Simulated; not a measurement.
## CaO (Lime, Fm-3m): modes against biaxial strain in the (111) plane

Wanted: the shifts of the zone-centre modes of CaO (Lime, Fm-3m) with strain.

Calculated with an electronic-structure code; DFT LDA, scalar-relativistic, plane waves, PAW; PAW set soft_1.

Most raw output is cut from this account.

**1. Set-up**

The structure is cubic, space group Fm-3m (No. 225). Conventional cell: a = 4.813 Å, b = 4.813 Å, c = 4.813 Å, α = 90.00°, β = 90.00°, γ = 90.00°. Nearest to O lie 6 Ca at 2.41 Å. Ca has 6 O at 2.41 Å nearest. Farther neighbours and most contacts between anions are not listed.

Coordinates:

```cif
data_structure
_symmetry_space_group_name_H-M 'P 1'
_symmetry_Int_Tables_number 1
_cell_length_a 3.4033
_cell_length_b 3.4033
_cell_length_c 3.4033
_cell_angle_alpha 60.000
_cell_angle_beta 60.000
_cell_angle_gamma 60.000
_cell_volume 27.87
loop_
_atom_site_label
_atom_site_type_symbol
_atom_site_fract_x
_atom_site_fract_y
_atom_site_fract_z
_atom_site_occupancy
O1 O 0.50000 0.50000 0.50000 1
Ca2 Ca 0.00000 0.00000 0.00000 1
```

**2. Bringing the structure to rest**

Harmonic phonons are second derivatives at a point where the forces vanish, and they are wanted at zero stress, so atoms and cell are relaxed first.

File input.yaml:

```yaml
crystal:
  lattice:
    - [0.0, 2.4065, 2.4065]
    - [2.4065, 0.0, 2.4065]
    - [2.4065, 2.4065, 0.0]
  atoms:
    - { symbol: O, position: [0.5, 0.5, 0.5] }
    - { symbol: Ca, position: [0.0, 0.0, 0.0] }
kpoints:
  mp_grid: { grid: [8, 8, 8] }
hamiltonian:
  xc: lda
  pseudopotentials: { kind: paw, paw: { folder: soft_1 }, xc_functional: pbe }
scf:
  occupations: { method: gaussian, width: 0.02 }
output:
  forces: true
  stress: true
  eigenvalues: true
relax:
  adjacent_minimum: "off"
  f_tol: 0.005
  max_steps: 80
  cell: { stress_tol: 0.05 }
```

Launch:

```
> dft run input.yaml --threads 4 --pin off --max-ram 10240MiB --backend cpu --events-out ev --progress --plain --runs-dir out
```

It took 4.9 s on 4 threads of Intel Xeon at 2.50GHz (Skylake/Cascade Lake), shared host; peak memory 0.31 GiB.

Relaxation path:

```
step  energy less that of the first step (eV)  largest force component (eV/Å)  pressure (GPa)  volume (Å³)
   1                                   0.0000                          0.0000           -7.42        27.87
   2                                  -0.0453                          0.0000            2.12        25.71
   3                                  -0.0468                          0.0000           -0.22        26.16
   4                                  -0.0470                          0.0000           -0.01        26.12
  5*                                  -0.0441                          0.0000           -0.21        26.12
   6                                  -0.0442                          0.0000            0.00        26.08
  7*                                  -0.0441                          0.0000            0.00        26.08
```

Relaxation steps marked * repeat the geometry before them on a plane-wave basis chosen anew for their cell, so energy and pressure can jump there.

The run keeps the 48 symmetry operations that it works with, so distortions that break them were not tested.

```
conventional cell, symmetrised  before  after  change
                         a (Å)   4.813  4.707  -2.2 %
                         b (Å)   4.813  4.707  -2.2 %
                         c (Å)   4.813  4.707  -2.2 %
              volume (Å³/atom)   13.94  13.04  -6.4 %
```

Final coordinates:

```xyz
2
Lattice="0.0000 2.3537 2.3537 2.3537 0.0000 2.3537 2.3537 2.3537 0.0000" Properties=species:S:1:pos:R:3 pbc="T T T"
O     2.3537    2.3537    2.3537
Ca    0.0000    0.0000    0.0000
```

Numbers from this step:

```yaml
pressure: -0.002748 GPa
gap_on_the_k_mesh: 3.449 eV
volume_per_atom: 13.04 Å³
```

In this step the volume went from 13.94 to 13.04 Å³/atom.

**3. Tight relaxation**

Phonons need small forces and stress, so the relaxation is finished with tight tolerances on 8×8×8 k points.

input.yaml, the sections that differ from step 2:

```yaml
crystal:
  lattice:
    - [0.0, 2.3536805521, 2.3536805521]
    - [2.3536805521, 0.0, 2.3536805521]
    - [2.3536805521, 2.3536805521, 0.0]
  atoms:
    - { symbol: O, position: [0.5, 0.5, 0.5] }
    - { symbol: Ca, position: [0.0, 0.0, 0.0] }
scf:
  occupations: { method: fixed }
relax:
  adjacent_minimum: "off"
  f_tol: 0.001
  max_steps: 60
  cell: { stress_tol: 0.01 }
# kpoints, hamiltonian, output: as in step 2
```

The job ended after 1.5 s (4 threads; peak memory 0.3 GiB).

Little changed from the start: no atom moved by 0.005 Å and no cell edge by 0.1 %.

Numbers from this step:

| Quantity | Value |
| --- | --- |
| pressure | -0.002753 GPa |

The forces vanish by symmetry and the pressure is -0.003 GPa, within the tolerances set. The cell now holds 13.04 Å³/atom.

**4. Zone-centre response at rest**

The modes at rest are the reference of the series, and the response to a field gives the dielectric tensor and the Born charges.

Edit input.yaml of step 3 so:

```diff
@@ -16,9 +16,6 @@
 output:
-  forces: true
-  stress: true
   eigenvalues: true
-relax:
-  adjacent_minimum: "off"
-  f_tol: 0.001
-  max_steps: 60
-  cell: { stress_tol: 0.01 }
+phonons:
+  method: dfpt
+  dielectric: true
+  rigid_motions: translations
```

The job ended after 14 s (4 threads; peak memory 0.41 GiB; 42 s of CPU time).

This step gave:

| Quantity | Value |
| --- | --- |
| sum-rule residual before enforcement | 7.80e-5 eV/Å² |
| miss of the charge sum rule | 5.10e-4 e |
| estimated error of the dielectric tensor | 0.008776 |
| estimated error of the Born charges | 0.01084 e |
| point group | m-3m |
| highest optical mode at the zone centre (no LO-TO term) | 290.7 cm⁻¹ |
| lowest optical zone-centre mode | 290.7 cm⁻¹ |
| mean high-frequency dielectric constant | 3.882 |
| largest Born charge (third of the trace) | -2.375 e |
| mean static dielectric constant | 14.90 |
| top of the zone-centre spectrum with the field | 569.4 cm⁻¹ |

Without the LO-TO term. Patterns of degenerate modes are one choice out of their space. The modes at Γ (shares of kinetic energy by element, %):

```
mode  frequency (cm⁻¹)  symmetry  O %  Ca %
   1               0.0  acoustic   29    71
   2               0.0  acoustic   29    71
   3               0.0  acoustic   29    71
   4             290.7       T1u   71    29
   5             290.7       T1u   71    29
   6             290.7       T1u   71    29
```

Displacements in mode 6 (290.7 cm⁻¹), the largest set to 1:
```
O1   0.00  0.00  1.00
Ca2  0.00  0.00 -0.40
```

Optical modes at the zone centre, without and with the macroscopic field of the longitudinal modes; each column is sorted by frequency, so a row need not hold one and the same mode. Modes with and without the field, by row:

```
rank among optical modes  no field (cm⁻¹)  q along (1, 0, 0) (cm⁻¹)
                       1            290.7                     290.7
                       2            290.7                     290.7
                       3            290.7                     569.4
```

Born charge (rows field, columns displacement) (e), principal values of the symmetric part by kind of site:

```
atom  atoms with these values    low  middle   high   mean
  O1                        1  -2.37   -2.37  -2.37  -2.37
 Ca2                        1   2.37    2.37   2.37   2.37
```

In full for O1:

```
-2.37  0.00  0.00
 0.00 -2.37  0.00
 0.00  0.00 -2.37
```

High-frequency dielectric tensor:

```
3.88 0.00 0.00
0.00 3.88 0.00
0.00 0.00 3.88
```

Static dielectric tensor (ions relaxed, fixed cell):

```
14.90  0.00  0.00
 0.00 14.90  0.00
 0.00  0.00 14.90
```

Transverse modes. Infrared lines, with heights relative to the strongest:

```
position (cm⁻¹)  label  relative intensity
            291    T1u                 100
```

Before it was imposed, the acoustic sum rule was missed by 7.8e-5 eV/Å² and the charge sum rule by 5.1e-4 e. Small misses are needed for a sound result but don't prove that mesh and cutoff are converged. The lowest optical mode is real, 291 cm⁻¹.

**5. Relaxation of a member: biaxial strain of +4 % in the (111) plane**

The cell takes a biaxial strain of +4 % in the (111) plane. The strained lengths are held, while the rest of the cell and the atoms relax.

input.yaml, the sections that differ from step 4:

```yaml
crystal:
  lattice:
    - [-0.0932683534, 2.3545594207, 2.3545594207]
    - [2.3545594207, -0.0932683534, 2.3545594207]
    - [2.3545594207, 2.3545594207, -0.0932683534]
  atoms:
    - { symbol: O, position: [0.5, 0.5, 0.5] }
    - { symbol: Ca, position: [0.0, 0.0, 0.0] }
  conventional_axes: [[-1, 1, 0], [0, -1, 1], [1, 1, 1]]
output:
  forces: true
  stress: true
  eigenvalues: true
relax:
  adjacent_minimum: "off"
  f_tol: 0.001
  max_steps: 60
  cell: { stress_tol: 0.01, fix: [a, b, gamma] }
# kpoints, hamiltonian, scf: as in step 4
# phonons: removed
```

Wall time 8.3 s (4 threads); peak memory 0.32 GiB.

Relaxation path:

```
step  energy less that of the first step (eV)  largest force component (eV/Å)  pressure (GPa)  volume (Å³)
   1                                   0.0000                          0.0000           -6.79        27.66
   2                                  -0.0012                          0.0000           -5.90        27.41
   3                                  -0.0011                          0.0000           -6.14        27.48
  4*                                  -0.0007                          0.0000           -6.17        27.48
   5                                  -0.0007                          0.0000           -6.15        27.47
  6*                                  -0.0007                          0.0000           -6.15        27.47
```

Relaxation steps marked * repeat the geometry before them on a plane-wave basis chosen anew for their cell, so energy and pressure can jump there.

Forces are held to the 12 operations that the run works with; a distortion that breaks them can't arise in this run.

```
conventional cell, symmetrised  before  after  change
                         a (Å)   3.462  3.462  -0.0 %
                         b (Å)   3.462  3.462  -0.0 %
                         c (Å)   7.995  7.941  -0.7 %
              volume (Å³/atom)   13.83  13.74  -0.7 %
```

The relaxed structure:

```
O Ca
1.0
    -0.10369    2.34413    2.34413
     2.34413   -0.10369    2.34413
     2.34413    2.34413   -0.10369
O Ca
1 1
Direct
  0.50000 0.50000 0.50000
  0.00000 0.00000 0.00000
```

Numbers from this step:

```yaml
pressure: -6.147 GPa
gap_on_the_k_mesh: 3.319 eV
volume_per_atom: 13.74 Å³
```

The forces vanish by symmetry.

**6. Zone-centre modes of the member: biaxial strain of +4 % in the (111) plane**

The zone-centre modes follow for biaxial strain of +4 % in the (111) plane, with the response to a field.

input.yaml, the sections that differ from step 5:

```yaml
crystal:
  lattice:
    - [-0.1036948832, 2.3441328909, 2.3441328909]
    - [2.3441328909, -0.1036948832, 2.3441328909]
    - [2.3441328909, 2.3441328909, -0.1036948832]
  atoms:
    - { symbol: O, position: [0.5, 0.5, 0.5] }
    - { symbol: Ca, position: [0.0, 0.0, 0.0] }
output:
  eigenvalues: true
phonons:
  method: dfpt
  dielectric: true
  rigid_motions: translations
# kpoints, hamiltonian, scf: as in step 5
# relax: removed
```

The job ended after 27 s (4 threads; peak memory 0.49 GiB; 72 s of CPU time).

Numbers from this step:

- sum-rule residual before enforcement: 2.82e-4 eV/Å²
- miss of the charge sum rule: 7.16e-4 e
- estimated error of the dielectric tensor: 0.008964
- estimated error of the Born charges: 0.01111 e
- point group: -3m
- highest optical mode at the zone centre (no LO-TO term): 249.7 cm⁻¹
- lowest optical zone-centre mode: 244.0 cm⁻¹
- mean high-frequency dielectric constant: 3.868
- largest Born charge (third of the trace): -2.36 e
- mean static dielectric constant: 18.07
- top of the zone-centre spectrum with the field: 535.8 cm⁻¹

Without the LO-TO term. Patterns of degenerate modes are one choice out of their space. Modes at Γ, with each element's share of the kinetic energy:

```
mode  frequency (cm⁻¹)  symmetry  O %  Ca %
   1               0.0  acoustic   29    71
   2               0.0  acoustic   29    71
   3               0.0  acoustic   29    71
   4             244.0       A2u   71    29
   5             249.7        Eu   71    29
   6             249.7        Eu   71    29
```

Transverse modes. Infrared lines, with heights relative to the strongest:

```
position (cm⁻¹)  label  relative intensity
            244    A2u                  46
            250     Eu                 100
```

Without the LO-TO term the lowest optical mode is real, 244 cm⁻¹, and the highest lies at 249.7 cm⁻¹.

Between step 4 and this run (strain 4 %) the value for the highest optical mode at the zone centre (no LO-TO term) moves from 291 cm⁻¹ to 250 cm⁻¹ (-14 %).

**7. A member of the series: biaxial strain of -4 % in the (111) plane**

The cell takes a biaxial strain of -4 % in the (111) plane. The strained lengths are held, while the rest of the cell and the atoms relax.

input.yaml, the sections that differ from step 6:

```yaml
crystal:
  lattice:
    - [0.0928316607, 2.3523649908, 2.3523649908]
    - [2.3523649908, 0.0928316607, 2.3523649908]
    - [2.3523649908, 2.3523649908, 0.0928316607]
  atoms:
    - { symbol: O, position: [0.5, 0.5, 0.5] }
    - { symbol: Ca, position: [0.0, 0.0, 0.0] }
  conventional_axes: [[-1, 1, 0], [0, -1, 1], [1, 1, 1]]
output:
  forces: true
  stress: true
  eigenvalues: true
relax:
  adjacent_minimum: "off"
  f_tol: 0.001
  max_steps: 60
  cell: { stress_tol: 0.01, fix: [a, b, gamma] }
# kpoints, hamiltonian, scf: as in step 6
# phonons: removed
```

Wall time 8.5 s (4 threads); peak memory 0.32 GiB; 20 s of CPU time.

Relaxation path:

```
step  energy less that of the first step (eV)  largest force component (eV/Å)  pressure (GPa)  volume (Å³)
   1                                   0.0000                          0.0000            9.04        24.49
   2                                  -0.0003                          0.0000            7.58        24.70
   3                                  -0.0005                          0.0000            7.95        24.64
  4*                                  -0.0009                          0.0000            7.98        24.64
   5                                  -0.0009                          0.0000            7.95        24.65
  6*                                  -0.0009                          0.0000            7.95        24.65
```

Relaxation steps marked * repeat the geometry before them on a plane-wave basis chosen anew for their cell, so energy and pressure can jump there.

The run keeps the 12 symmetry operations that it works with, so distortions that break them were not tested.

```
conventional cell, symmetrised  before  after  change
                         a (Å)   3.195  3.195  +0.0 %
                         b (Å)   3.195  3.195  +0.0 %
                         c (Å)   8.310  8.362  +0.6 %
              volume (Å³/atom)   12.25  12.32  +0.6 %
```

Final coordinates:

```cif
data_structure
_symmetry_space_group_name_H-M 'P 1'
_symmetry_Int_Tables_number 1
_cell_length_a 3.3425
_cell_length_b 3.3425
_cell_length_c 3.3425
_cell_angle_alpha 57.110
_cell_angle_beta 57.110
_cell_angle_gamma 57.110
_cell_volume 24.65
loop_
_atom_site_label
_atom_site_type_symbol
_atom_site_fract_x
_atom_site_fract_y
_atom_site_fract_z
_atom_site_occupancy
O1 O 0.50000 0.50000 0.50000 1
Ca2 Ca 0.00000 0.00000 0.00000 1
```

This step gave:

| Property | Result |
| --- | --- |
| pressure | 7.951 GPa |
| gap on the k-mesh | 3.279 eV |
| volume per atom | 12.32 Å³ |

The forces vanish by symmetry.

The cell grew by 0.6 % in volume.

[end of part 1 of 2]

[Logs are printed without paths, hosts, clocks, repeated set-up lines and the standing remarks that a program may print on its own settings, such as how far it seeks lower states.]

[Hosts, paths, dates, database ids (printed as entryN), source tags and the programs' standing remarks are cut or masked in the printed files.]
